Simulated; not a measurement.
# Forms of Be₂CdTe₃: one energy to predict

Level of theory: DFT PBE, scalar-relativistic, plane waves, PAW. All cells share a 420 eV cutoff and Γ-centred k meshes spaced at most about 0.3 Å⁻¹ (about 0.25 or finer for metals, 2π included). No spin polarisation.

These are static total energies at zero pressure. Rows are sorted by volume; energies count from the lowest form computed. Coordination counts Te atoms around Be and Cd (those within 1.25 times the shortest such distance or 1.15 times the sum of covalent radii, 1.27 where that leaves under three; the shortest distance is added where it exceeds 1.18 times the sum of covalent radii). The table shows 5 of 9 forms computed.

| row | form | source | atoms | coordination | V (Å³/atom) | gap on mesh (eV) | ΔE (meV/atom) |
| --- | --- | --- | --- | --- | --- | --- | --- |
| 1 | P6/mmm | invented | 6 | Be 6, Cd 12 from 4.0 Å | 25.4 | 0 | 747 |
| 2 | Cmc2_1 | invented | 12 | Be 4, Cd 4 | 26.4 | 1.95 | 0 |
| 3 | Imm2 | invented | 6 | Be 4, Cd 4 | 26.5 | 1.76 | 10 |
| 4 | I-4m2 | invented | 6 | Be 4, Cd 4 | 26.7 | 1.81 | ? |
| 5 | P3m1 | invented | 6 | Be 4, Cd 4 | 26.8 | 1.52 | 64 |

The cell of row 4:

```
CELL_PARAMETERS angstrom
-2.08623 2.08623 9.21516
2.08623 -2.08623 9.21516
2.08623 2.08623 -9.21516
ATOMIC_POSITIONS crystal
Be 0.67521 0.67521 0.00000
Be 0.32479 0.32479 0.00000
Cd 0.00000 0.00000 0.00000
Te 0.39744 0.89744 0.50000
Te 0.10256 0.60256 0.50000
Te 0.75000 0.25000 0.50000
```

Task: Estimate the missing energy, and say where the row ranks.

Result: 30 meV/atom, which puts it above row 3 and below row 5. Counting Te atoms around Be and Cd, row 4 and the lowest form (row 2) both have Be 4, Cd 4.

An observed structure of this formula, if there is one, may be missing.

Spin–orbit coupling, which can matter for Te, is left out. Kohn–Sham gaps at this level usually fall short of measured ones. The missing spin–orbit coupling can work the other way here. Cells relaxed within their symmetry can be saddle points. Some candidate types were left out of the draw beforehand, so a known form may be missing.
